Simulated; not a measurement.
System: Hf2N (fluorite prototype, strained and with displaced atoms), 3 atoms in the cell.

```
N Hf
1.0
    -2.72842    0.16379    2.73922
     0.08336    2.98261    2.98637
    -2.90031    2.90735   -0.00809
N Hf
1 2
Cartesian
  -3.4749 2.8047 3.3615
  -4.7713 4.5530 5.1371
  -7.3615 7.3868 7.7223
```

Code and potentials: all-electron LAPW. Settings of the plain PBE run: k-mesh 2×2×2 shifted by (0.5, 0.5, 0.5) steps; Fermi–Dirac smearing of 0.15 eV; no spin polarisation; no spin–orbit coupling.

Plain PBE gives:

| Quantity | Value |
| --- | --- |
| Pressure | 8.68 GPa |

| atom | Fx (eV/Å) | Fy (eV/Å) | Fz (eV/Å) |
| --- | --- | --- | --- |
| N1 | -0.129 | 0.548 | -0.089 |
| Hf2 | 1.484 | -2.547 | -3.324 |
| Hf3 | -1.355 | 2.000 | 3.413 |

Question: What changes under PBE with spin–orbit coupling?

Answer: The pressure goes down by 0.22 GPa to 8.46 GPa; the forces move by 19 meV/Å (rms):

```csv
atom,Fx (eV/Å),Fy (eV/Å),Fz (eV/Å)
N1,-0.123,0.527,-0.096
Hf2,1.484,-2.547,-3.315
Hf3,-1.361,2.021,3.412
```

The k-mesh is coarse, so these values belong to this mesh and can lie far from the converged ones. The elements were drawn onto a prototype; most such cells aren't known phases.
